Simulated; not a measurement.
## Energy ranking of Al2In3N5 structures

Method: DFT PBE, scalar-relativistic, plane waves, PAW. All cells share a 420 eV cutoff and Γ-centred k meshes spaced at most about 0.3 Å⁻¹ (2π included). No spin polarisation.

The zero of energy is the elements' standard structures at the same level (N₂ as a molecule); no fitted shifts are applied.

These are static total energies at zero pressure. Larger cells and other orderings weren't all tried, so the list isn't exhaustive. Kohn–Sham gaps at this level usually fall short of measured ones.

Invented guesses were relaxed alike, and ends that match in structure were merged. ΔE counts from the first row. Coordination counts N atoms around Al and In (those within 1.25 times the shortest such distance or 1.15 times the sum of covalent radii, 1.27 where that leaves under three; a plus sign parts nearer from farther groups; a slash parts the counts of unlike sites). The ends were matched against large subsets of the Crystallography Open Database and the Materials Project, so a missing match doesn't prove that a structure is unreported.

```json
{"#": "1", "reached from": "Al and In ordered on rock salt sites", "type and space group": "R-3m (No. 166)", "atoms": "10", "Å³/atom": "11.2", "coordination": "Al 6, In 6", "ΔE (meV/atom)": "0", "gap on mesh (eV)": "0.98", "in databases": "no match"}
{"#": "2", "reached from": "Al and In ordered on rock salt sites", "type and space group": "Immm (No. 71)", "atoms": "10", "Å³/atom": "11.3", "coordination": "Al 6, In 6", "ΔE (meV/atom)": "51", "gap on mesh (eV)": "0.81", "in databases": "no match"}
{"#": "3", "reached from": "Al and In ordered on rock salt sites", "type and space group": "I4/mmm (No. 139)", "atoms": "10", "Å³/atom": "11.4", "coordination": "Al 6, In 5+1/6", "ΔE (meV/atom)": "80", "gap on mesh (eV)": "0.77", "in databases": "no match"}
```

The lowest: Space group R-3m (No. 166), trigonal, a = 3.148 Å, c = 39.065 Å. Around Al lie 6 N at 2.12–2.16 Å; In on a site of symmetry 3m has 6 N at 2.29–2.33 Å; In on a site of symmetry -3m is surrounded by 6 N at 2.29 Å; around N on a site of symmetry 3m lie 3 Al at 2.12 Å and 3 In at 2.33 Å; N on a site of symmetry -3m is surrounded by 6 Al at 2.16 Å; 1 more site not described. Its energy over the elements is −0.127 eV/atom. It lies below the elements, which doesn't yet make it stable against other compounds or structures. An observed structure of this formula, if there is one, may be missing.

```cif
data_structure
_symmetry_space_group_name_H-M 'R-3m:H'
_symmetry_Int_Tables_number 166
_cell_length_a 3.1485
_cell_length_b 3.1485
_cell_length_c 39.0655
_cell_angle_alpha 90.000
_cell_angle_beta 90.000
_cell_angle_gamma 120.000
_cell_volume 335.37
loop_
_atom_site_label
_atom_site_type_symbol
_atom_site_symmetry_multiplicity
_atom_site_Wyckoff_symbol
_atom_site_fract_x
_atom_site_fract_y
_atom_site_fract_z
_atom_site_occupancy
Al1 Al 6 c 0.66667 0.33333 0.13695 1
In1 In 6 c 0.33333 0.66667 0.07159 1
In2 In 3 a 0.00000 0.00000 0.00000 1
N1 N 6 c 0.00000 0.00000 0.10878 1
N2 N 3 b 0.33333 0.66667 0.16667 1
N3 N 6 c 0.00000 0.00000 0.29751 1
```

The second: Space group Immm (No. 71), orthorhombic, a = 3.149 Å, b = 4.527 Å, c = 15.903 Å. Around Al lie 6 N at 2.10–2.26 Å; In on a site of symmetry mmm has 6 N at 2.25–2.26 Å; In on a site of symmetry mm2 is surrounded by 4 N at 2.23–2.28 Å and 2 N at 2.42 Å; N on a site of symmetry mm2 has 2 Al at 2.10 Å, 2 In at 2.28 Å and 2 In at 2.42 Å; 2 more sites not described. Counting N atoms around Al and In, the first and the second both have Al 6, In 6. Cells relaxed within their symmetry can be saddle points. Some types were kept out of the candidates beforehand, so the set may lack a known form.
